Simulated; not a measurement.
Method: DFT PBE, scalar-relativistic, plane waves, PAW. Settings: cutoff 420 eV, Γ-centred meshes spaced at most about 0.3 Å⁻¹, and about 0.25 Å⁻¹ or finer for metals (2π included), Gaussian smearing. No spin polarisation.

These are static total energies at zero pressure.

Problem. Order these relaxed structures of RbIr₃ by energy, lowest first, with the energy over the lowest of them.
A.

```
Rb Ir
1.0
     0.00000    3.28912    3.28912
     3.28912    0.00000    3.28912
     3.28912    3.28912    0.00000
Rb Ir
1 3
Direct
  0.00000 0.00000 0.00000
  0.50000 0.50000 0.50000
  0.25000 0.25000 0.25000
  0.75000 0.75000 0.75000
```

B.

```
Rb Ir
1.0
     7.80794    0.00000    0.00000
    -3.90397    6.76188    0.00000
     0.00000    0.00000    4.48260
Rb Ir
2 6
Direct
  0.33333 0.66667 0.25000
  0.66667 0.33333 0.75000
  0.89326 0.78652 0.25000
  0.10674 0.89326 0.75000
  0.21348 0.10674 0.25000
  0.10674 0.21348 0.75000
  0.89326 0.10674 0.25000
  0.78652 0.89326 0.75000
```

C.

```
Rb Ir
1.0
    -2.71346    2.71346    2.71346
     2.71346   -2.71346    2.71346
     2.71346    2.71346   -2.71346
Rb Ir
1 3
Direct
  0.00000 0.00000 0.00000
  0.00000 0.50000 0.50000
  0.50000 0.00000 0.50000
  0.50000 0.50000 0.00000
```

Solution. B (0 meV/atom), A (488 meV/atom), C (888 meV/atom). Forms: B P6_3/mmc; A BiF3 (D0_3) type, Fm-3m; C Im-3m. Counting all near atoms (those within 1.25 times the shortest distance at each site; a plus sign parts nearer from farther groups): B has Rb 12+2, Ir 6; A has Rb 8+6, Ir 8+6; C has Rb 6, Ir 6. All come from invented guesses. Even the lowest of the cells shown lies +1.15 eV/atom against the elements.

Spin–orbit coupling, which can matter for Ir, is left out. Cells relaxed within their symmetry can be saddle points. Some structure types and database cells were kept out of the candidates from the start, so a known form may be missing.
